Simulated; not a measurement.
This Cd₃Se₂ structure is the end of a relaxation. The cell was found from a proposed guess, not taken from experiment.

Method: DFT PBE, scalar-relativistic, plane waves, PAW. Cutoff 420 eV, Γ-centred mesh, Gaussian smearing, no spin polarisation.

```cif
data_structure
_symmetry_space_group_name_H-M 'P 1'
_symmetry_Int_Tables_number 1
_cell_length_a 4.0907
_cell_length_b 4.0907
_cell_length_c 9.2851
_cell_angle_alpha 90.000
_cell_angle_beta 90.000
_cell_angle_gamma 120.000
_cell_volume 134.56
loop_
_atom_site_label
_atom_site_type_symbol
_atom_site_fract_x
_atom_site_fract_y
_atom_site_fract_z
_atom_site_occupancy
Cd1 Cd 0.00000 0.00000 0.35439 1
Cd2 Cd 0.00000 0.00000 0.64561 1
Cd3 Cd 0.00000 0.00000 0.00000 1
Se1 Se 0.66667 0.33333 0.82084 1
Se2 Se 0.33333 0.66667 0.17916 1
```

Formation energies are uncorrected and refer to the elements' standard structures at the same level.

(1) What space group does it have?

(2) How far does it lie from the elements in energy?

(3) Is it a metal?

Results:

(1) P-3m1 (No. 164). Conventional cell: a = 4.091 Å, c = 9.285 Å. Cd on a site of symmetry 3m is surrounded by 1 Cd at 2.70 Å, 3 Se at 2.87 Å and 1 Cd at 3.29 Å; around Cd on a site of symmetry -3m lie 6 Se at 2.89 Å and 2 Cd at 3.29 Å; Se is surrounded by 6 Cd at 2.87–2.89 Å.

(2) −0.36 eV/atom.

(3) There is no gap on the 12×12×4 mesh, but valence and conduction bands overlap by only 0.10 eV, so at this level it is a semimetal.

The last run used a 12×12×4 mesh (in the run's order of axes) for its 5-atom cell and Gaussian smearing of 0.10 eV. The zero gap may come from the functional, which often closes small gaps, or the cell may be a true semimetal. The reference form of Se is held partly by dispersion forces, which this level lacks. Symmetry constrained the relaxation, so the result can be a saddle point. Another cell of the same search, in P6_3/mmc, lies 31 meV/atom lower, so this cell isn't the stable form at this level.

Run times: 3 of the runs behind this (PBE cell relaxation; inputs of 5 to 10 atoms) took 35 s to 4.5 min of wall time each, on one thread of Arm Neoverse V1. Launch command: `dft run input.yaml --threads 1 --pin off --max-ram 2560MiB --backend cpu --events-out ev --progress --plain --runs-dir out`. The hosts were shared, and the program was a development build.
